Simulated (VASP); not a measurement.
CsI in VASP 6.6.1, relaxation

INCAR

```
LWAVE = .FALSE.
IBRION = 2
ENCUT = 600
EDIFFG = -5E-3
NSW = 40
NBANDS = 15
LASPH = .TRUE.
EDIFF = 1E-7
LCHARG = .FALSE.
NELM = 120
LREAL = .FALSE.
PREC = Accurate
ISIF = 3
ISMEAR = 1
GGA = PS
SIGMA = 0.2
```

KPOINTS

```
KPOINTS created by Atomic Simulation Environment
0
Gamma
6 6 6
0 0 0
```

POSCAR

```
Cs I
 1.0000000000000000
    -0.0000000000000000    3.9209930516631659    3.9209930516631659
     3.9209930516631659   -0.0000000000000000    3.9209930516631659
     3.9209930516631659    3.9209930516631659    0.0000000000000000
 Cs  I
   1   1
Cartesian
  0.0000000000000000 -0.0000000000000000  0.0000000000000000
  3.9209930516631659  3.9209930516631659  3.9209930516631659
```

The recommended PBE PAW datasets give the neutral cell 16 valence electrons.

Command

```
mpirun -np 1 vasp_std
```

OSZICAR

```
N       E                     dE             d eps       ncg     rms          rms(c)
DAV:   1     0.948924947671E+02    0.94892E+02   -0.63042E+03   480   0.951E+02
DAV:   2     0.368419927734E+01   -0.91208E+02   -0.83934E+02   692   0.141E+02
DAV:   3    -0.572312129160E+01   -0.94073E+01   -0.93840E+01   613   0.507E+01
DAV:   4    -0.587443684422E+01   -0.15132E+00   -0.15126E+00   616   0.783E+00
DAV:   5    -0.587587298347E+01   -0.14361E-02   -0.14361E-02   644   0.754E-01    0.140E+00
DAV:   6    -0.573833027508E+01    0.13754E+00   -0.14670E-01   578   0.154E+00    0.948E-01
DAV:   7    -0.572378035759E+01    0.14550E-01   -0.11096E-01   613   0.135E+00    0.585E-01
DAV:   8    -0.573553590584E+01   -0.11756E-01   -0.14373E-02   480   0.610E-01    0.822E-02
DAV:   9    -0.573622178042E+01   -0.68587E-03   -0.14411E-03   627   0.170E-01    0.503E-02
DAV:  10    -0.573648343960E+01   -0.26166E-03   -0.36101E-04   480   0.954E-02    0.392E-02
...
DAV:   2    -0.575778554224E+01    0.16513E-02   -0.20159E-03   480   0.222E-01    0.900E-02
DAV:   3    -0.575732593103E+01    0.45961E-03   -0.13440E-03   480   0.171E-01    0.508E-02
DAV:   4    -0.575732587763E+01    0.53404E-07   -0.15619E-05   611   0.225E-02    0.482E-02
DAV:   5    -0.575732595670E+01   -0.79066E-07   -0.12631E-05   515   0.184E-02    0.940E-03
DAV:   6    -0.575732638984E+01   -0.43314E-06   -0.16760E-06   557   0.640E-03    0.806E-03
DAV:   7    -0.575732815639E+01   -0.17666E-05   -0.97836E-07   517   0.517E-03    0.267E-02
DAV:   8    -0.575732737184E+01    0.78456E-06   -0.11500E-07   434   0.185E-03    0.792E-03
DAV:   9    -0.575732710988E+01    0.26196E-06   -0.33113E-08   275   0.106E-03    0.194E-03
DAV:  10    -0.575732706607E+01    0.43809E-07   -0.74877E-09   247   0.543E-04
   4 F= -.57573271E+01 E0= -.57661254E+01  d E =-.208355E-01
```

From OUTCAR

```
k-points           NKPTS =     16   k-points in BZ     NKDIM =     16   number of bands    NBANDS=     15

   NELECT =      16.0000    total number of electrons

   dimension x,y,z NGX =    48 NGY =   48 NGZ =   48
   dimension x,y,z NGXF=    96 NGYF=   96 NGZF=   96

  energy-cutoff  :      600.00
  volume of cell :      111.31
      direct lattice vectors                 reciprocal lattice vectors
     0.000000000  3.818009693  3.818009693    -0.130958285  0.130958285  0.130958285
     3.818009693  0.000000000  3.818009693     0.130958285 -0.130958285  0.130958285
     3.818009693  3.818009693 -0.000000000     0.130958285  0.130958285 -0.130958285

 k-points in reciprocal lattice and weights: KPOINTS created by Atomic Simulation Env
   0.00000000  0.00000000  0.00000000       0.005
   0.16666667  0.00000000  0.00000000       0.037
   0.33333333  0.00000000  0.00000000       0.037
   0.50000000  0.00000000  0.00000000       0.019
   0.16666667  0.16666667  0.00000000       0.028
   0.33333333  0.16666667  0.00000000       0.111
   0.50000000  0.16666667  0.00000000       0.111
  -0.33333333  0.16666667  0.00000000       0.111
   ...

 E-fermi :  -0.5322

 k-point     1 :       0.0000    0.0000    0.0000
  band No.  band energies     occupation
      1     -20.3609      2.00000
      2     -10.8329      2.00000
      3      -7.1510      2.00000
      4      -7.1510      2.00000
      5      -7.1510      2.00000
      6      -0.5518      1.16523
      7      -0.5518      1.16523
      8      -0.5518      1.16523
      9       3.3522     -0.00000
     10       5.0472      0.00000
     11       5.0472      0.00000
     12       5.0472      0.00000
     13       5.6417      0.00000
     14       5.6417      0.00000
     15       8.2089      0.00000

 k-point     2 :       0.1667    0.0000    0.0000
  band No.  band energies     occupation
      1     -20.3581      2.00000
      2     -10.8468      2.00000
      3      -7.1517      2.00000
      4      -7.1517      2.00000
      5      -7.1359      2.00000
      6      -0.8278      2.05722
      7      -0.6615      1.87954
      8      -0.6615      1.87954
      9       3.9243      0.00000
     10       5.0219      0.00000
     11       5.3234      0.00000
     12       5.3234      0.00000
     13       6.0555      0.00000
     14       6.0555      0.00000
     15       8.9901      0.00000

 k-point     3 :       0.3333    0.0000    0.0000
  band No.  band energies     occupation
      1     -20.3526      2.00000
      2     -10.8744      2.00000
      3      -7.1530      2.00000
      4      -7.1530      2.00000
      5      -7.1059      2.00000
      6      -1.2648      2.00000
      7      -0.8611      2.04202
      8      -0.8611      2.04202
      9       4.9017      0.00000
     10       5.4388      0.00000
     11       6.0975      0.00000
     12       6.0975      0.00000
     13       7.0984      0.00000
     14       7.0984      0.00000
     15       8.9217      0.00000

 ...

  Total        0.0024458      0.0024458      0.0024458      0.0000000      0.0000000     -0.0000000
  in kB        0.0352042      0.0352042      0.0352042      0.0000000      0.0000000     -0.0000000
  external PRESSURE =       0.0352042 kB  Pullay stress =       0.0000000 kB

 POSITION                                       TOTAL-FORCE (eV/Angst)
 -----------------------------------------------------------------------------------
      3.81801      3.81801     -0.00000         0.000000      0.000000     -0.000000
      3.81801      3.81801      3.81801        -0.000000     -0.000000      0.000000
 -----------------------------------------------------------------------------------
    total drift:                               -0.000000     -0.000000     -0.000000

  FREE ENERGIE OF THE ION-ELECTRON SYSTEM (eV)
  ---------------------------------------------------
  free  energy   TOTEN  =        -5.7573270661 eV

  energy  without entropy=       -5.7837219826  energy(sigma->0) =       -5.76612537
```

| ionic step | ΔE (meV/atom) | volume (Å³) | largest force (eV/Å) | pressure (GPa) | electronic steps |
| --- | --- | --- | --- | --- | --- |
| 1 | 0.0 | 120.56 | 0.000 | -0.66 | 15 |
| 2 | -7.2 | 116.25 | 0.000 | -0.40 | 11 |
| 3 | -10.4 | 111.85 | 0.000 | -0.05 | 11 |
| 4 | -10.4 | 111.31 | 0.000 | 0.00 | 10 |

It converged. Results: relaxed cell vector lengths 5.399, 5.399, 5.399 Å; relaxed cell volume 111.31 Å³.

On sound settings the PBEsol relaxation ends at 111.75 Å³.

The run took about 2.6 min on one core of a shared host (Intel Xeon Platinum 8488C) and held 0.36 GiB at most.
